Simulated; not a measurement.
An input:

```yaml
crystal:
  lattice:
    - [3.173453837, 0.0, 0.0]
    - [-1.5867269185, 2.7482916406, 0.0]
    - [0.0, 0.0, 10.1215592315]
  atoms:
    - { symbol: Sc, position: [0.0, 0.0, 0.0] }
    - { symbol: Sc, position: [0.0, 0.0, 0.5] }
    - { symbol: Sc, position: [0.3333333333, 0.6666666667, 0.25] }
    - { symbol: Sc, position: [0.6666666667, 0.3333333333, 0.75] }
hamiltonian:
  xc: r2scan
  pseudopotentials:
    kind: paw
    paw:
      Sc: "pseudopotentials/Sc.paw"
basis:
  ecutwfc: 500
  fft_grid_basis: typed
kpoints:
  mp_grid: { grid: [12, 12, 4], shift: [0, 0, 0] }
magnetization:
  spin_polarized: false
scf:
  occupations: { method: fermi_dirac, width: 0.1 }
  lower_state_search: "off"
output:
  stress: true
```

Output

```
Engine: dft, x86_64-unknown-linux-gnu
Pseudopotentials: kind: paw
Pseudopotential: Sc, paw, valence charge 11, recommended cutoff 500 eV (meta_gga) 
Functional definition: r2SCAN
  parameter k0 = 0.174
  parameter k1 = 0.065
  parameter a1 = 4.9479
  exchange = r2scan_x(k0 = k0, k1 = k1, a1 = a1)
  correlation = r2scan_c
Crystal: 4 atoms, lattice volume = 88.276 Å³
Basis set: ecut = 500 eV, 2239 PW (Γ), exchange–correlation on 96×96×300 points (64 copies of the dense FFT grid, shifted against one another)
Bands: 27, of which v1, the nominal top of the filled ones, is band 22 counted from 1 (21 counted from 0)
Symmetry: 24 space group operations
Space group: P63/mmc (ITA 194), of the structure as read, at distance tolerance 4.5e-5 Å
k-points: 57 of 576
Non-local potential: Sc, projectors of the file, l = 0: 3, l = 1: 2, l = 2: 3, l = 3: 1
PAW form: soft (Blöchl's): semilocal exchange-correlation on the pseudo side does not see the compensation charge
PAW frozen core: Sc, regenerated for the run's functional (the file was generated under x = pbe(κ = 0.804, μ = 0.2195149727645171), c = pbe(β = 0.06672455060314922))
PAW one-centre angular grid: Sc, 590 points (default); XC on 160 Gauss nodes
Initial density: superposition of atomic densities (neutral atoms: chi_scale 0, normalization atom), corrected by the library's trained network
Initial wavefunctions: pseudopotential atomic-orbital guess
Functional: x = r2scan, c = r2scan; τ floored in thin density (d = 2e-4 eV/Å³)
SCF iter   1: F=-8561.963116 eV  HF=-8561.916866 eV  |F-HF|=4.62e-2  |Δ(HF+E_count)|=         —  Δρ=1.06e-2  dr2=9.67e-2  dr2_τ=1.79e-2  ethr=1.77e-3  ⟨swp⟩=3.9  Hψ=13326  notcnv=0
automatic band count: the SCF goes on with 32 bands, as 27 were too few: the levels above may hold too much charge
SCF iter   2: F=-8562.009327 eV  HF=-8562.019440 eV  |F-HF|=1.01e-2  |Δ(HF+E_count)|=   1.03e-1  Δρ=4.87e-3  dr2=2.12e-2  dr2_τ=8.20e-4  ethr=2.20e-4  ⟨swp⟩=2.0  Hψ=3920  notcnv=0
SCF iter   3: F=-8562.013987 eV  HF=-8562.015959 eV  |F-HF|=1.97e-3  |Δ(HF+E_count)|=   3.48e-3  Δρ=1.65e-3  dr2=4.13e-3  dr2_τ=2.85e-4  ethr=4.82e-5  ⟨swp⟩=3.1  Hψ=3783  notcnv=0
SCF iter   4: F=-8562.015916 eV  HF=-8562.016118 eV  |F-HF|=2.02e-4  |Δ(HF+E_count)|=   1.60e-4  Δρ=7.39e-4  dr2=6.63e-4  dr2_τ=4.77e-5  ethr=9.38e-6  ⟨swp⟩=1.9  Hψ=2279  notcnv=0
SCF iter   5: F=-8562.016182 eV  HF=-8562.016178 eV  |F-HF|=4.42e-6  |Δ(HF+E_count)|=   5.93e-5  Δρ=2.37e-4  dr2=5.13e-5  dr2_τ=7.61e-7  ethr=1.51e-6  ⟨swp⟩=1.4  Hψ=2176  notcnv=0
SCF iter   6: F=-8562.016185 eV  HF=-8562.016185 eV  |F-HF|=4.19e-8  |Δ(HF+E_count)|=   7.18e-6  Δρ=3.46e-5  dr2=1.25e-6  dr2_τ=2.48e-8  ethr=1.17e-7  ⟨swp⟩=2.2  Hψ=2167  notcnv=0
SCF iter   7: F=-8562.016185 eV  HF=-8562.016185 eV  |F-HF|=7.59e-9  |Δ(HF+E_count)|=   3.40e-7  Δρ=5.85e-6  dr2=3.23e-8  dr2_τ=5.86e-10  ethr=2.27e-10  ⟨swp⟩=3.0  Hψ=6086  notcnv=0
SCF 1 converged in 7 iterations: F = -8562.016185 eV  dr2 = 3.23e-8
SCF converged after 7 iterations
Free energy (F): -8562.016185 eV
Harris-Foulkes:  -8562.016185 eV  (|F-HF|=7.59e-9)
Internal energy: -8561.806066 eV  (E = F + TS)
E sigma→0 (E₀):  -8561.911126 eV
Entropy (-TS):   -0.210119 eV (-52.530 meV/atom)
Fermi energy:    10.655811 eV
--- Per-component energies (eV) ---
  E_band       = -650.557235
  E_kinetic    = 1049.199023
  E_local      = -3175.282770  (includes V_loc(G=0)·N_el)
  E_nonlocal   = 330.649644
  E_hartree    = 1082.037311
  E_xc         = -402.265808
  E_vxc        = -568.757533  (∫ρ·V_xc dr)
  E_paw        = -3857.330259  (= ΣΔE_a)
  E_vpaw       = -487.862457  (= ΣTr[D̂ρ^β])
  E_aug_tail   = 0.000020  (compensation charges beyond the density's cutoff)
  E_vtau       = 37.425475  (kinetic-family band-sum trace: ∫τ·v_τ [+ j·A + Jᵃ·Aᵃ] dr)
  E_ewald      = -3587.859260
  E_core_change = -0.953968  (= ΣΔE_core)
  E_smearing   = -0.210119  (= −TS)
  E_closure    = 0.000000  (closes the sum)
  Σ components = -8562.016185   (vs F -8562.016185, Δ=0.00e0)
--- Stress (GPa, compression-positive) ---
        8.296452      -0.000000       0.000000
        0.000000       8.296452       0.000000
        0.000000       0.000000       8.038013
  P = ⅓ Tr σ = 8.2103 GPa (82.103 kbar)
```

Launched by

```sh
dft run input.yaml --threads 1 --pin off --max-ram 3584MiB --backend cpu --events-out ev --progress --plain --runs-dir out
```

On 1 thread of Intel(R) Xeon(R) Platinum 8259CL CPU @ 2.50GHz (Skylake/Cascade Lake) (shared host) this took about 30 s of wall time and 30 s of CPU time.
